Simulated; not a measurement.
Input

```yaml
crystal:
  lattice:
    - [-1.4698046637, 1.4698046637, 1.4698046637]
    - [1.4698046637, -1.4698046637, 1.4698046637]
    - [1.4698046637, 1.4698046637, -1.4698046637]
  atoms:
    - { symbol: V, position: [0.0, 0.0, 0.0] }
hamiltonian:
  xc: rpbe
  pseudopotentials:
    kind: paw
    paw:
      V: "pseudopotentials/V.paw"
basis:
  ecutwfc: 420
  fft_grid_basis: typed
kpoints:
  mp_grid: { grid: [24, 24, 24], shift: [0, 0, 0] }
magnetization:
  spin_polarized: false
scf:
  occupations: { method: fermi_dirac, width: 0.1 }
output:
  stress: true
```

and its output:

```
Engine: dft, aarch64-unknown-linux-gnu
Pseudopotentials: kind: paw
Pseudopotential: V, paw, valence charge 13, recommended cutoff 420 eV (normal) 
Functional definition: RPBE
  parameter kappa = 0.804
  parameter beta = 0.06672455060314922
  exchange = rpbe_x(kappa = kappa, mu = beta*pi^2/3)
  correlation = pbe_c(beta = beta)
Crystal: 1 atoms, lattice volume = 12.701 Å³
Basis set: ecut = 420 eV, 249 PW (Γ)
Bands: 11, of which v1, the nominal top of the filled ones, is band 7 counted from 1 (6 counted from 0)
Symmetry: 48 space group operations
Space group: Im-3m (ITA 229), of the structure as read, at distance tolerance 2.3e-5 Å
k-points: 413 of 13824
Non-local potential: V, projectors of the file, l = 0: 3, l = 1: 2, l = 2: 3, l = 3: 1
PAW form: soft (Blöchl's): semilocal exchange-correlation on the pseudo side does not see the compensation charge
PAW frozen core: V, regenerated for the run's functional, and the local potential with it (the file was generated under x = pbe(κ = 0.804, μ = 0.2195149727645171), c = pbe(β = 0.06672455060314922))
PAW one-centre angular grid: V, 590 points (default); XC on 64 Gauss nodes
Initial density: superposition of atomic densities (neutral atoms: chi_scale 0, normalization atom), corrected by the library's trained network
Initial wavefunctions: pseudopotential atomic-orbital guess
Functional: x = rpbe, c = pbe(β = 0.06672455060314922)
SCF iter   1: F=—  HF=-2916.799546 eV  |F-HF|=—  |Δ(HF+E_count)|=         —  Δρ=6.34e-3  dr2=1.76e-3  ethr=1.77e-3  ⟨swp⟩=4.0  Hψ=22867  notcnv=0
SCF iter   2: F=—  HF=-2916.799513 eV  |F-HF|=—  |Δ(HF+E_count)|=   3.27e-5  Δρ=3.08e-3  dr2=3.80e-4  ethr=1.36e-5  ⟨swp⟩=1.1  Hψ=8121  notcnv=0
SCF iter   3: F=—  HF=-2916.799595 eV  |F-HF|=—  |Δ(HF+E_count)|=   8.22e-5  Δρ=1.46e-3  dr2=1.37e-4  ethr=2.92e-6  ⟨swp⟩=2.6  Hψ=6850  notcnv=0
SCF iter   4: F=—  HF=-2916.799575 eV  |F-HF|=—  |Δ(HF+E_count)|=   2.00e-5  Δρ=2.42e-5  dr2=2.47e-8  ethr=1.05e-6  ⟨swp⟩=2.7  Hψ=6910  notcnv=0
SCF iter   5: F=—  HF=-2916.799576 eV  |F-HF|=—  |Δ(HF+E_count)|=   9.75e-7  Δρ=9.26e-6  dr2=7.63e-9  ethr=1.90e-10  ⟨swp⟩=2.0  Hψ=7177  notcnv=0
SCF iter   6: F=-2916.799576 eV  HF=-2916.799576 eV  |F-HF|=1.36e-12  |Δ(HF+E_count)|=   1.34e-9  Δρ=6.32e-7  dr2=1.79e-11  ethr=5.87e-11  ⟨swp⟩=1.7  Hψ=13439  notcnv=0
SCF 1 converged in 6 iterations: F = -2916.799576 eV  dr2 = 1.79e-11
SCF converged after 6 iterations
Free energy (F): -2916.799576 eV
Harris-Foulkes:  -2916.799576 eV  (|F-HF|=1.36e-12)
Internal energy: -2916.746494 eV  (E = F + TS)
E sigma→0 (E₀):  -2916.773035 eV
Entropy (-TS):   -0.053082 eV (-53.082 meV/atom)
Fermi energy:    17.823124 eV
--- Per-component energies (eV) ---
  E_band       = -128.144655
  E_kinetic    = 338.346066
  E_local      = -851.228550  (includes V_loc(G=0)·N_el)
  E_nonlocal   = -46.432405
  E_hartree    = 397.696227
  E_xc         = -131.293238
  E_vxc        = -166.252043  (∫ρ·V_xc dr)
  E_paw        = -1117.422908  (= ΣΔE_a)
  E_vpaw       = -197.970318  (= ΣTr[D̂ρ^β])
  E_aug_tail   = 0.000278  (compensation charges beyond the density's cutoff)
  E_ewald      = -1506.360114
  E_core_change = -0.051851  (= ΣΔE_core)
  E_smearing   = -0.053082  (= −TS)
  E_closure    = 0.000000  (closes the sum)
  Σ components = -2916.799576   (vs F -2916.799576, Δ=0.00e0)
--- Stress (GPa, compression-positive) ---
       16.764842      -0.000000      -0.000000
       -0.000000      16.764842       0.000000
       -0.000000      -0.000000      16.764842
  P = ⅓ Tr σ = 16.7648 GPa (167.648 kbar)
```

Run time: a run of the RPBE equation of state behind this took 1.7 s on 4 threads (processor not recorded). The program was a development build.
